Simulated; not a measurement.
Relaxing Ca3Pd

Method: DFT PBE, scalar-relativistic, plane waves, PAW.

Ca3Pd was placed on the sites of a reported LaBr3 cell (P6_3/m, No. 176), with Pd in place of La, Ca in place of Br, at a guessed volume.

Input of the last, converged step (default PAW datasets):

```yaml
crystal:
  lattice:
    - [8.0252244881, 0.0, 0.0]
    - [-4.012612244, 6.9500482777, 0.0]
    - [0.0, 0.0, 4.5461290512]
  atoms:
    - { symbol: Ca, position: [0.38506, 0.29878, 0.25] }
    - { symbol: Ca, position: [0.08628, 0.38506, 0.75] }
    - { symbol: Ca, position: [0.70122, 0.08628, 0.25] }
    - { symbol: Ca, position: [0.61494, 0.70122, 0.75] }
    - { symbol: Ca, position: [0.91372, 0.61494, 0.25] }
    - { symbol: Ca, position: [0.29878, 0.91372, 0.75] }
    - { symbol: Pd, position: [0.3333333333, 0.6666666667, 0.25] }
    - { symbol: Pd, position: [0.6666666667, 0.3333333333, 0.75] }
basis:
  ecutwfc: 420
kpoints:
  mp_grid: { grid: [6, 6, 8] }
hamiltonian:
  xc: pbe
scf:
  occupations: { method: gaussian, width: 0.1 }
output:
  forces: true
  stress: true
  eigenvalues: true
relax:
  adjacent_minimum: "off"
  f_tol: 0.01
  max_steps: 80
  cell: { stress_tol: 0.05 }
```

Launched as:

```bash
dft run input.yaml --threads 1 --pin off --max-ram 2560MiB --backend cpu --events-out ev --progress --plain --runs-dir out
```

It took 3.4 min on 1 thread of Arm Neoverse V2, on a shared host, peak memory 0.7 GiB.

End of the output:

```
SCF converged after 6 iterations
Free energy (F): -24850.004759 eV
Harris-Foulkes:  -24850.004759 eV  (|F-HF|=4.73e-11)
Internal energy: -24849.982659 eV  (E = F + TS)
E sigma→0 (E₀):  -24849.993709 eV
Entropy (-TS):   -0.022100 eV (-2.762 meV/atom)
Fermi energy:    7.283271 eV
--- Per-component energies (eV) ---
  E_band       = -1633.591628
  E_kinetic    = 2693.076115
  E_local      = -12355.894478  (includes V_loc(G=0)·N_el)
  E_nonlocal   = 814.465554
  E_hartree    = 4854.884474
  E_xc         = -1157.966391
  E_vxc        = -1446.314520  (∫ρ·V_xc dr)
  E_paw        = -12650.965099  (= ΣΔE_a)
  E_vpaw       = -1048.693500  (= ΣTr[D̂ρ^β])
  E_aug_tail   = 0.000351  (compensation charges beyond the density's cutoff)
  E_ewald      = -7047.583186
  E_smearing   = -0.022100  (= −TS)
  E_closure    = 0.000000  (closes the sum)
  Σ components = -24850.004759   (vs F -24850.004759, Δ=0.00e0)
--- Forces (eV/Å), atoms counted from 1 ---
  atom   1  Ca     0.00124618    -0.00039624     0.00000000
  atom   2  Ca     0.00096624     0.00088110     0.00000000
  atom   3  Ca    -0.00027994     0.00127734     0.00000000
  atom   4  Ca    -0.00124618     0.00039624     0.00000000
  atom   5  Ca    -0.00096624    -0.00088110     0.00000000
  atom   6  Ca     0.00027994    -0.00127734     0.00000000
  atom   7  Pd     0.00000000     0.00000000     0.00000000
  atom   8  Pd     0.00000000     0.00000000     0.00000000
  max |Σ_I F_I| component: 5.89e-18 eV/Å
--- Stress (GPa, compression-positive) ---
        0.001857       0.000000       0.000000
        0.000000       0.001857       0.000000
        0.000000       0.000000       0.021785
  P = ⅓ Tr σ = 0.0085 GPa (0.085 kbar)
--- Relaxed structure (6 steps of the walk, 6 accepted, 1 SCFs on fresh bases) ---
  F+E_penalty+E_count = -24850.00475902 eV   max|allowed force component| = 1.277e-3 eV/Å   (the final SCF, on the basis selected at the relaxed cell)
  cell:  # Å, volume = 258.1051 Å³
    - [8.210477, 0.000000, 0.000000]
    - [-4.105239, 7.110482, 0.000000]
    - [0.000000, 0.000000, 4.421089]
  atoms:
    - { symbol: Ca, position: [0.391852, 0.302259, 0.25] }
    - { symbol: Ca, position: [0.089593, 0.391852, 0.750000] }
    - { symbol: Ca, position: [0.697741, 0.089593, 0.25] }
    - { symbol: Ca, position: [0.608148, 0.697741, 0.750000] }
    - { symbol: Ca, position: [0.910407, 0.608148, 0.25] }
    - { symbol: Ca, position: [0.302259, 0.910407, 0.750000] }
    - { symbol: Pd, position: [0.333333, 0.666667, 0.25] }
    - { symbol: Pd, position: [0.666667, 0.333333, 0.750000] }
```

Absolute energies hang on the potentials; compare differences alone.

The result has space group P6_3/m (No. 176). Around Ca lie 3 Pd at 3.08–3.26 Å and 8 Ca at 3.58–3.71 Å; around Pd lie 9 Ca at 3.08–3.26 Å.

Against the elements it lies at -0.39 eV/atom. Energies over the elements count from the elements' standard structures at the same level, with no empirical corrections.

The k mesh leaves about 4 meV/atom of noise in metals.

Symmetry constrained the relaxation, so the result can be a saddle point.